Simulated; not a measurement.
Polymorphs of CaMg2O3

Level of theory: DFT PBE, scalar-relativistic, plane waves, PAW. All cells share a 420 eV cutoff and Γ-centred k meshes spaced at most about 0.3 Å⁻¹ (about 0.25 or finer for metals, 2π included). No spin polarisation.

Formation energies are uncorrected and refer to the elements' standard structures at the same level (O₂ as a molecule).

All energies are static (0 K, no zero-point motion). The comparison covers the computed candidates alone. Kohn–Sham gaps at this level usually fall short of measured ones. A magnetic state wasn't ruled out in cells without spin, among them P6/mmm at 11.8 Å³/atom, Cmmm at 13.7 Å³/atom, P6/mmm at 28.1 Å³/atom.

Invented guesses were relaxed alike, and ends that match in structure were merged. ΔE counts from the first row. Coordination counts O atoms around Ca and Mg (those within 1.25 times the shortest such distance or 1.15 times the sum of covalent radii; a plus sign parts nearer from farther groups; the shortest distance is added where it is long for a bond). The ends were matched against large subsets of the Crystallography Open Database and the Materials Project, so a missing match doesn't prove that a structure is unreported.

| # | reached from | type and space group | atoms | Å³/atom | coordination | ΔE (meV/atom) | gap on mesh (eV) | in databases | checks |
| --- | --- | --- | --- | --- | --- | --- | --- | --- | --- |
| 1 | Li3LaBi2 type (P-3m1) | P-3m1 (No. 164) | 6 | 11.1 | Ca 6, Mg 6 | 0 | 4.13 | no match | no imaginary mode on a 3×3×1 q mesh |
| 2 | Li2PrO3 type (Cmmm) | Cmmm (No. 65) | 6 | 12.7 | Ca 6, Mg 1+4 | 144 | 2.52 | no match | - |
| 3 | Zr2MnFe3 type (R-3m) | R-3m (No. 166) | 6 | 16.9 | Ca 6, Mg 3 | 658 | 0.35 | no match | - |
| 4 | LuB2Rh3 type (P6/mmm) | P6/mmm (No. 191) | 6 | 11.8 | Ca 12 from 3.0 Å, Mg 6 | 695 | 0.00 | no match | - |
| 5 | CeGa2Ni3 type (Cmmm) | Cmmm (No. 65) | 6 | 13.7 | Ca 2, Mg 4 | 760 | 0.00 | no match | - |
| 6 | random cell | P6/mmm (No. 191) | 6 | 28.1 | Ca 6, Mg 6 from 4.0 Å | 2826 | 0.00 | no match | - |

The lowest: Space group P-3m1 (No. 164), trigonal, a = 3.149 Å, c = 7.733 Å. Ca is surrounded by 6 O at 2.33 Å, 6 Ca at 3.15 Å and 6 Mg at 3.22 Å; Mg is surrounded by 6 O at 2.18 Å, 9 Mg at 3.03–3.15 Å and 3 Ca at 3.22 Å; O on a site of symmetry 3m is surrounded by 3 Mg at 2.18 Å and 3 Ca at 2.33 Å; around O on a site of symmetry -3m lie 6 Mg at 2.18 Å. Its energy over the elements is −2.696 eV/atom. A negative formation energy is needed for stability but isn't enough: competing phases decide. An observed structure of this formula, if there is one, may be missing.

```yaml
crystal:
  lattice:
    - [3.14880, 0.00000, 0.00000]
    - [-1.57440, 2.72694, 0.00000]
    - [0.00000, 0.00000, 7.73261]
  atoms:
    - { symbol: Ca, position: [0.00000, 0.00000, 0.00000] }
    - { symbol: Mg, position: [0.33333, 0.66667, 0.34362] }
    - { symbol: Mg, position: [0.66667, 0.33333, 0.65638] }
    - { symbol: O, position: [0.33333, 0.66667, 0.81167] }
    - { symbol: O, position: [0.66667, 0.33333, 0.18833] }
    - { symbol: O, position: [0.00000, 0.00000, 0.50000] }
```

The second: Space group Cmmm (No. 65), orthorhombic, a = 4.458 Å, b = 9.982 Å, c = 3.413 Å. Around Ca lie 6 O at 2.23–2.31 Å and 8 Mg at 3.18 Å; around Mg lie 1 O at 1.95 Å, 4 O at 2.23–2.27 Å, 3 Mg at 2.98–3.00 Å and 4 Ca at 3.18 Å; O on a site of symmetry mmm has 2 Ca at 2.23 Å and 4 Mg at 2.27 Å; around O on a site of symmetry m2m lie 1 Mg at 1.95 Å, 2 Mg at 2.23 Å and 2 Ca at 2.31 Å. Counting O atoms around Ca and Mg, the first has Ca 6, Mg 6 and the second has Ca 6, Mg 1+4. Shaken at random and relaxed again, row 1 came back. Cells without such a test can be saddle points. Some types were kept out of the candidates beforehand, so the set may lack a known form.
